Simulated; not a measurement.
**One structure, 6 elements: TiSe3, CrSe3, FeSe3, NiSe3, GaSe3, Se3Br**

Plane-wave DFT with scalar-relativistic PAW potentials, cutoff 420 eV, Γ-centred meshes chosen by cell and gap, Gaussian smearing with energies taken to zero width. Every cell was relaxed (cell and atoms) in a run of its own, within the symmetry of its start. Functional: PBE.

All members share space group Pm-3n and the same sites; only the element on one set of sites changes (Ti, Cr, Fe, Ni, Ga, Br). Members needn't be the stable form of their composition. Energies over the elements, where given, are against the elements' standard states in the same functional (H₂, N₂, O₂ and halogens uncorrected, Hg as a solid). The first member:

Space group Pm-3n (No. 223). a = 5.305 Å, b = 5.305 Å, c = 5.305 Å, α = 90.00°, β = 90.00°, γ = 90.00°
| atom | site | symmetry | x | y | z |
| --- | --- | --- | --- | --- | --- |
| Ti | 2a | m-3. | 0.0000 | 0.0000 | 0.0000 |
| Se | 6c | -4m.2 | 0.0000 | 0.5000 | 0.2500 |

```tsv
compound	V (Å³/atom)	a (Å)	energy over elements (eV/atom)	largest moment (μB)
TiSe3	18.66	5.305	-0.287	0.00
FeSe3	18.99	5.335	0.576	3.31
NiSe3	18.39	5.279	0.685	no spin
GaSe3	21.10	5.527	0.417	no spin
Se3Br	22.23	5.624	0.880	no spin
```

Predict the member with Cr.

V (Å³/atom) 19.17, a (Å) 5.353, energy over elements (eV/atom) 0.370, largest moment (μB) 3.43. Interpolating linearly in position along the row between Ti and Fe would give 18.82 Å³/atom (1.8 % too small), with 0.145 eV/atom over the elements. Over the whole series the volume has no steady trend along the row (least for Ni); all are metallic on the mesh; binding against the elements is strongest for Ti. Moments appear for Cr, Fe, and a moment swells a cell.

Spin polarisation was left out for NiSe3 (a zero moment there is imposed), and a magnetic state may lie lower. Magnetic cells started from one order each; another order can shift an energy by tens of meV per atom.

Run times: 13 timed runs behind this took 5.6 s to 5.7 min of wall time each (median 28 s), on 1 to 4 threads of various AMD EPYC, Arm Neoverse and Intel Xeon processors (where recorded). Launch command of the longest: `dft run input.yaml --threads 1 --pin off --max-ram 2560MiB --backend cpu --events-out ev --progress --plain --runs-dir out`. Some hosts were shared, so the times are rough. The program was a development build.
